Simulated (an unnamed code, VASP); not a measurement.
## One calculation of AlN, two programs

Contents of INCAR:

```
PREC = Accurate ; ENCUT = 520
EDIFF = 1E-6 ; ISMEAR = 0
SIGMA = 0.05 ; LREAL = F
LASPH = T ; NELM = 80
ALGO = Normal ; ISIF = 2
LWAVE = F ; LCHARG = F
LDIPOL = T ; IDIPOL = 3
DIPOL = 0.5 0.5 0.374 ; GGA = PE
IVDW = 12 ; NBANDS = 16
```

The input KPOINTS:

```
regular mesh
0
Gamma
  9 9 1
```

POSCAR

```
AlN
1.0
    3.1214342214      0.0000000000      0.0000000000
   -1.5607171107      2.7032413320      0.0000000000
    0.0000000000      0.0000000000     17.5000000000
Al N
2 2
Direct
    0.3333333333      0.6666666667      0.2571428571
    0.6666666667      0.8333333333      0.4914285714
    0.6666666667      0.3333333333      0.2571428571
    0.3333333333      1.1666666667      0.4914285714
```

Input for the unnamed code:

```yaml
crystal:
  lattice:
    - [3.1214342214, 0.0, 0.0]
    - [-1.5607171107, 2.703241332, 0.0]
    - [0.0, 0.0, 17.5]
  atoms:
    - { symbol: Al, position: [0.3333333333, 0.6666666667, 0.2571428571] }
    - { symbol: "N", position: [0.6666666667, 0.3333333333, 0.2571428571] }
    - { symbol: Al, position: [0.6666666667, 0.8333333333, 0.4914285714] }
    - { symbol: "N", position: [0.3333333333, 1.1666666667, 0.4914285714] }
basis:
  ecutwfc: 420
kpoints:
  mp_grid: { grid: [9, 9, 1] }
hamiltonian:
  xc: pbe
  dispersion: d3bj
scf:
  occupations: { method: gaussian, width: 0.05 }
output:
  forces: true
  eigenvalues: true
efield:
  axis: 3
  dipole_correction: true
  ramp_width: 0.04
```

Alike in both runs: task single point; functional PBE; dispersion D3(BJ); k mesh 9 × 9 × 1; occupations gaussian, width 0.05 eV; no spin polarisation.

|  | VASP | unnamed code |
| --- | --- | --- |
| version | VASP 6.6.1 | unnamed code |
| potentials or method | VASP PAW PBE potentials, release 64 (Al, N) | scalar-relativistic, plane waves, PAW |
| plane-wave cutoff (eV) | 520 | 420 |
| valence electrons in the cell | 16 | 16 |

|  | VASP | unnamed code | unnamed code less VASP |
| --- | --- | --- | --- |
| gap on the k mesh at the Fermi level (eV) | 2.44 | 2.44 | +0.001 |
| least direct gap on the mesh (eV) | 3.23 | 3.23 | 0.000 |
| rms of the force components (eV/Å) | 0.036 | 0.036 | -0.0001 |

The functional is the same, so the differences come from potentials, cutoffs and numerics.

Time and hardware:

- unnamed code: 1.5 s of wall time on 4 threads of an Arm Neoverse V1, started by `dft run input.yaml --threads 4 --pin off --max-ram 12288MiB --backend cpu --events-out ev --progress --plain --runs-dir out`.

Each time is that of a single run on a shared host, so it is rough. A run may also have computed things that aren't shown. The unnamed code was a development build. These times show the scale of the cost.
